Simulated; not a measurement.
## Two states of VClO

```
V Cl O
1.0
     3.74086    0.01092   -0.02532
     0.00953    3.26272   -0.01058
    -0.05299   -0.02536    7.83632
V Cl O
2 2 2
Direct
  0.01517 0.50250 0.13459
  0.48326 0.01103 0.90290
  0.01756 0.00726 0.34880
  0.44678 0.47916 0.67653
  0.01650 0.98206 0.95640
  0.52696 0.49391 0.04242
```

Single point with r2SCAN. Cutoff 500 eV, PAW datasets, 5×6×3 (shifted by 0, 0.5, 0.5 steps) k mesh, fermi-dirac filling (width 0.1 eV).

State A: V1 up, V2 up (collinear spin). State B: V1 up, V2 down (collinear spin).

Q: Which state is lower, and how do they differ?

A: State A is lower by 6.0 meV an atom at zero smearing. So small a gap isn't resolved on this mesh where a state is a metal.

```
state  free energy (meV/atom)  largest moment in a small sphere (μB)  net moment (μB/cell)           gap on mesh (eV)  pressure (GPa)  largest force (eV/Å)
    A                     0.0                                   1.67                  4.00  0.08 (under the smearing)             3.9                  2.41
    B                     6.0                                   1.62                  0.43                      metal             3.9                  2.34
```

Origin: a strained cell with displaced atoms, so it need not be a known compound. Caveats: semilocal functionals often miss the gap of such magnets; the k mesh is coarse if the cell is a metal; atoms or cell far from equilibrium.

Of two timed runs behind this (inputs of 6 atoms), the shorter took 2.1 min of wall time and the longer 2.3 min, on one thread (processor not recorded). The program was a development build.
